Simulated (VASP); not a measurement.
# Co (Pm-3m) in VASP: single point with PBE

Aim: the single point of Co with PBE.

All numbers are computed with VASP 6.6.1; they aren't measurements. Logs are shortened: lines on timing, memory, paths and dates and some standing lists are left out, and cuts for length are marked.

## Step 1: The crystal as given

The structure is cubic, space group Pm-3m (No. 221). The conventional cell has a = 2.286 Å, b = 2.286 Å, c = 2.286 Å, α = 90.00°, β = 90.00°, γ = 90.00°. Around Co (site symmetry m-3m) lie 6 Co at 2.29 Å.

The cell was built by a generator and needn't be a form met in nature.

## Step 2: Single point, PBE

INCAR reads:

```
ALGO = Normal
EDIFF = 1E-7
ENCUT = 520
GGA = PE
ISIF = 2
ISMEAR = -1
LASPH = True
LCHARG = True
LELF = True
LREAL = False
LVHAR = True
LWAVE = False
NBANDS = 10
NELM = 100
PREC = Accurate
SIGMA = 0.13605693000000002
```

KPOINTS reads:

```
k-points
0
Gamma
  14 14 14
```

POSCAR reads:

```
Co
1.0
    2.2855425838      0.0000000000      0.0000000000
    0.0000000000      2.2855425838      0.0000000000
    0.0000000000      0.0000000000      2.2855425838
Co
1
Direct
    0.0000000000      0.0000000000      0.0000000000
```

Potentials or basis: VASP PAW PBE potentials, release 64 (Co).

The run is started by

```console
$ cat potpaw_PBE.64/Co/POTCAR > POTCAR
$ mpirun -np 1 vasp_std > vasp.out
```

OUTCAR:

```text
EDIFF = 1E-7
   ENCUT = 520
   GGA = PE
   ISIF = 2
   ISMEAR = -1
   LASPH = True
   LREAL = False
   NELM = 100
   PREC = Accurate

 ion  position               nearest neighbor table
   1  0.000  0.000  0.000-

  LATTYP: Found a simple cubic cell.
 ALAT       =     2.2855425838

  Lattice vectors:

 A1 = (   2.2855425838,   0.0000000000,   0.0000000000)
 A2 = (   0.0000000000,   2.2855425838,   0.0000000000)
 A3 = (   0.0000000000,   0.0000000000,   2.2855425838)

Analysis of symmetry for initial positions (statically):
=====================================================================
 Subroutine PRICEL returns:
 Original cell was already a primitive cell.

 Routine SETGRP: Setting up the symmetry group for a
 simple cubic supercell.

 Subroutine GETGRP returns: Found 48 space group operations
 (whereof 48 operations were pure point group operations)
 out of a pool of 48 trial point group operations.

The static configuration has the point symmetry O_h .

Analysis of symmetry for dynamics (positions and initial velocities):
=====================================================================
 Subroutine PRICEL returns:
 Original cell was already a primitive cell.

 Routine SETGRP: Setting up the symmetry group for a
 simple cubic supercell.

 Subroutine GETGRP returns: Found 48 space group operations
 (whereof 48 operations were pure point group operations)
 out of a pool of 48 trial point group operations.

The dynamic configuration has the point symmetry O_h .

 Subroutine INISYM returns: Found 48 space group operations
 (whereof 48 operations are pure point group operations),
 and found     1 'primitive' translations

----------------------------------------------------------------------------------------

                                     Primitive cell

  volume of cell :      11.9390

  direct lattice vectors                    reciprocal lattice vectors
     2.285542584  0.000000000  0.000000000     0.437532867  0.000000000  0.000000000
     0.000000000  2.285542584  0.000000000     0.000000000  0.437532867  0.000000000
     0.000000000  0.000000000  2.285542584     0.000000000  0.000000000  0.437532867

  length of vectors
     2.285542584  2.285542584  2.285542584     0.437532867  0.437532867  0.437532867

[... 79 lines left out ...]
   LREAL  =      F    real-space projection
   EDIFFG = 0.1E-05   stopping-criterion for IOM
   NSW    =      0    number of steps for IOM
   IBRION =     -1    ionic relax: 0-MD 1-quasi-New 2-CG
   NFREE  =      0    steps in history (QN), initial steepest desc. (CG)
   ISIF   =      2    stress and relaxation
   ISYM   =      2    0-nonsym 1-usesym 2-fastsym
   POTIM  = 0.5000    time-step for ionic-motion
   TEBEG  =    0.0;   TEEND  =   0.0 temperature during run
   PSTRESS=    0.0 pullay stress
   NELECT =       9.0000    total number of electrons
   NUPDOWN=      -1.0000    fix difference up-down
   EMIN   =  10.00;   EMAX   =-10.00  energy-range for DOS
   EFERMI =   0.00;   METHOD = LEGACY
   ISMEAR =    -1;   SIGMA  =   0.14  broadening in eV -4-tet -1-fermi 0-gaus
   EFERMI_NEDOS =   21; number of points for ismear=-14 and -15
   IALGO  =     38    algorithm
   IMIX   =      4    mixing-type and parameters
     AMIX     =   0.40;   BMIX     =  1.00
     AMIX_MAG =   1.60;   BMIX_MAG =  1.00
  volume/ion in A,a.u.               =      11.94        80.57
  Fermi-wavevector in a.u.,A,eV,Ry     =   1.489932  2.815563 30.203524  2.219896
  Thomas-Fermi vector in A             =   2.602778
   LORBIT       =      0    0 simple, 1 ext, 2 COOP (PROOUT), +10 PAW based schemes
   GGA     = PE    functional components
   LHFCALC =     F    Hartree Fock is set to
   AEXX    =    0.0000 exact exchange contribution
   IVDW    =     0    specifies the selected vdW correction
   LEPSILON=     F    determine dielectric tensor
   LRPA    =     F    only Hartree local field effects (RPA)
 non-spin polarized calculation
  energy-cutoff  :      520.00
  volume of cell :       11.94
 maximum number of plane-waves:       341
 NGX is ok and might be reduce to    18
   NGX =  9   NGY =  9   NGZ =  9

 number of electron       9.0000006 magnetization

 Free energy of the ion-electron system (eV)
  ---------------------------------------------------
  ext. energy  EPLUGINS =         0.00000000
  ---------------------------------------------------
  free energy    TOTEN  =        -6.09405849 eV

  energy without entropy =       -5.92703448  energy(sigma->0) =       -6.01054648

 E-fermi :   8.9319     XC(G=0): -12.7543

 val. band max:        8.9156717954   @ k =   0.3571   0.2143   0.0714
 cond. band min:       8.9330751396   @ k =   0.2857   0.2143   0.0714
 fundamental gap:      0.0174033442
 Fermi energy:         8.9318869806

 k-point     1 :       0.0000    0.0000    0.0000
  band No.  band energies     occupation
      1       0.7314      2.00000
      2       5.3556      2.00000
      3       5.3556      2.00000
      4       9.4031      0.06073
      5       9.4031      0.06073
      6       9.4031      0.06073
      7      29.1761      0.00000
      8      29.1761      0.00000
      9      29.1761      0.00000
     10      33.2169      0.00000
[... 287 lines left out ...]
 k-point    24 :       0.3571    0.2143    0.0000
  band No.  band energies     occupation
      1       4.7919      2.00000
      2       6.0837      2.00000
      3       7.0829      2.00000
      4       8.4106      1.95757
      5       9.0156      0.70187
      6       9.0184      0.69239
      7      17.0729      0.00000
      8      25.2044      0.00000
      9      32.7740      0.00000
     10      35.6981      0.00000

 [... further k-points ...]

------------------------ aborting loop because EDIFF is reached ----------------------------------------

  FORCE on cell =-STRESS in cart. coord.  units (eV):
  Direction    XX          YY          ZZ          XY          YZ          ZX
  --------------------------------------------------------------------------------------
  -------------------------------------------------------------------------------------
  Total       -0.0179067     -0.0179067     -0.0179067      0.0000000      0.0000000      0.0000000
  in kB       -2.4030278     -2.4030278     -2.4030278      0.0000000      0.0000000      0.0000000
  external PRESSURE =      -2.4030278 kB  Pullay stress =       0.0000000 kB

 VOLUME and BASIS-vectors are now :
 -----------------------------------------------------------------------------
  energy-cutoff  :      520.00
  volume of cell :       11.94
      direct lattice vectors                 reciprocal lattice vectors
     2.285542584  0.000000000  0.000000000     0.437532867  0.000000000  0.000000000
     0.000000000  2.285542584  0.000000000     0.000000000  0.437532867  0.000000000
     0.000000000  0.000000000  2.285542584     0.000000000  0.000000000  0.437532867

 POSITION                                       TOTAL-FORCE (eV/Angst)
 -----------------------------------------------------------------------------------
      0.00000      0.00000      0.00000         0.000000      0.000000      0.000000
 -----------------------------------------------------------------------------------
    total drift:                               -0.000000      0.000000      0.000000

  FREE ENERGIE OF THE ION-ELECTRON SYSTEM (eV)
  ---------------------------------------------------
  free  energy   TOTEN  =        -6.0940584917 eV

  energy  without entropy=       -5.9270344766  energy(sigma->0) =       -6.01054648
```

stdout:

```text
POSCAR found type information on POSCAR Co
 POSCAR found :  1 types and       1 ions
 scaLAPACK will be used
 LDA part: xc-table for (Slater+PW92), standard interpolation
 POSCAR, INCAR and KPOINTS ok, starting setup
 FFT: planning ... GRIDC
 FFT: planning ... GRID_SOFT
 FFT: planning ... GRID
 WAVECAR not read
 entering main loop
```

Wall time 5.4 s (1 thread of Intel Xeon 6975P-C (Granite Rapids), shared host); peak memory 0.13 GiB.

What came out:

- Free energy: -6.0941 eV
- Pressure: -0.2 GPa
- Band gap on the k mesh: none (metal or under the smearing width)

Caveat: the run has no spin polarisation.
